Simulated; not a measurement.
Level of theory: DFT PBE, scalar-relativistic, plane waves, PAW. Cutoff 420 eV, Γ-centred meshes of about 0.25 Å⁻¹ or finer for metals and 0.3 Å⁻¹ for insulators (2π included), Gaussian smearing. Collinear spin where magnetic atoms keep a moment.

Temperature and zero-point effects are left out.

Two relaxed structures of MgVSe3:

A. (ferromagnetic moments up to 1.3 μB)

```cif
data_structure
_symmetry_space_group_name_H-M 'R3c:H'
_symmetry_Int_Tables_number 161
_cell_length_a 6.5622
_cell_length_b 6.5622
_cell_length_c 17.1980
_cell_angle_alpha 90.000
_cell_angle_beta 90.000
_cell_angle_gamma 120.000
_cell_volume 641.37
loop_
_atom_site_label
_atom_site_type_symbol
_atom_site_symmetry_multiplicity
_atom_site_Wyckoff_symbol
_atom_site_fract_x
_atom_site_fract_y
_atom_site_fract_z
_atom_site_occupancy
Mg1 Mg 6 a 0.66667 0.33333 0.12750 1
V1 V 6 a 0.66667 0.33333 0.30962 1
Se1 Se 18 b 0.66915 0.70060 0.06615 1
```

B. (ferromagnetic moments up to 1.2 μB)

```cif
data_structure
_symmetry_space_group_name_H-M 'R-3:H'
_symmetry_Int_Tables_number 148
_cell_length_a 6.5259
_cell_length_b 6.5259
_cell_length_c 17.7298
_cell_angle_alpha 90.000
_cell_angle_beta 90.000
_cell_angle_gamma 120.000
_cell_volume 653.91
loop_
_atom_site_label
_atom_site_type_symbol
_atom_site_symmetry_multiplicity
_atom_site_Wyckoff_symbol
_atom_site_fract_x
_atom_site_fract_y
_atom_site_fract_z
_atom_site_occupancy
Mg1 Mg 6 c 0.33333 0.66667 0.31737 1
V1 V 6 c 0.66667 0.33333 0.16449 1
Se1 Se 18 f 0.69390 0.02639 0.24583 1
```

Question: Which arrangement of the elements on these sites is preferred, and by what margin?

Answer: B is lower, by 7 meV/atom. The two share one framework of sites and differ in which element sits where. A has Mg and V ordered on corundum sites, space group R3c (No. 161), 21.4 Å³/atom and no gap on its mesh; B has Mg and V ordered on corundum sites, space group R-3 (No. 148), 21.8 Å³/atom and no gap. Counting Se atoms around Mg and V (those within 1.25 times the shortest such distance or 1.15 times the sum of covalent radii, 1.27 where that leaves under three), A and B both have Mg 6, V 6. Both come from trial cells of a structure search.

For metals, differences of a few meV/atom aren't resolved. No Hubbard U is applied to the 3d shell of V. Another magnetic order may lie lower. Cells relaxed within their symmetry can be saddle points.

Two of the runs behind this (PBE cell relaxation; inputs of 10 atoms) needed 19 min of wall time each, on one thread of Intel Xeon Platinum 8488C (Sapphire Rapids). Launch command: `dft run input.yaml --threads 1 --pin off --max-ram 2560MiB --backend cpu --events-out ev --progress --plain --runs-dir out`. The hosts were shared, and the program was a development build.
